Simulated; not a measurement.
The elements of this relaxed trial crystal are hidden behind letters.

```
lattice vectors (Å)
   3.0055    0.0000    0.0000
  -1.5028    2.6028    0.0000
   0.0000    0.0000    6.4540
fractional positions
X 0.0000 0.0000 0.7919
X 0.0000 0.0000 0.2081
X 0.3333 0.6667 0.6427
X 0.3333 0.6667 0.3573
X 0.6667 0.3333 0.3573
X 0.6667 0.3333 0.6427
Z 0.0000 0.0000 0.0000
```

Level of theory: DFT PBE, scalar-relativistic, plane waves, PAW. Settings of the last relaxation (7-atom cell): 420 eV, 12×12×6 k points, Gaussian smearing of 0.10 eV, no spin polarisation.

```
Space group                                : P6/mmm (No. 191)
Conventional cell                          : a = 3.006 Å, c = 6.454 Å
Volume per atom                            : 7.21 Å³
Density                                    : 2.59 g/cm³
Formation energy                           : +0.23 eV/atom
Gap on the 12×12×6 mesh of the 7-atom cell : 0 eV (a metal)
```

Energies are uncorrected and count from the elements' standard states at the same level.

Task: X is a p-block element of period 2 and Z is a p-block element of period 2. Which elements are they?

Result: X = B, Z = N, so the formula is B6N. Density times volume gives a mean mass of 2.59 × 7.21/1.6605 = 11.2 u per atom, and this set has 11.3 u. Among the elements that the hints allow, noble gases aside, only these give it. B on a site of symmetry 6mm is surrounded by 1 N at 1.34 Å and 6 B at 1.98 Å; around B on a site of symmetry 3m lie 3 B at 1.74 Å, 1 B at 1.84 Å and 3 B at 1.98 Å; N has 2 B at 1.34 Å.

Symmetry constrained the relaxation, so the result can be a saddle point. Another cell of the same search, in R-3m, lies 0.57 eV/atom lower, so this cell isn't the stable form at this level.

Wall-clock times, where recorded: PBE single point (2 runs, 7 atoms), 13 to 14 s each; PBE cell relaxation (3 runs, 7 to 14 atoms), 42 to 77 s each. They ran on one thread of Intel Xeon at 2.5 GHz (Skylake/Cascade Lake). Launch command: `dft run input.yaml --threads 1 --pin off --max-ram 2560MiB --backend cpu --events-out ev --progress --plain --runs-dir out`. Each time covers all that its run computed. The hosts were shared, so the times are rough. The program was a development build.
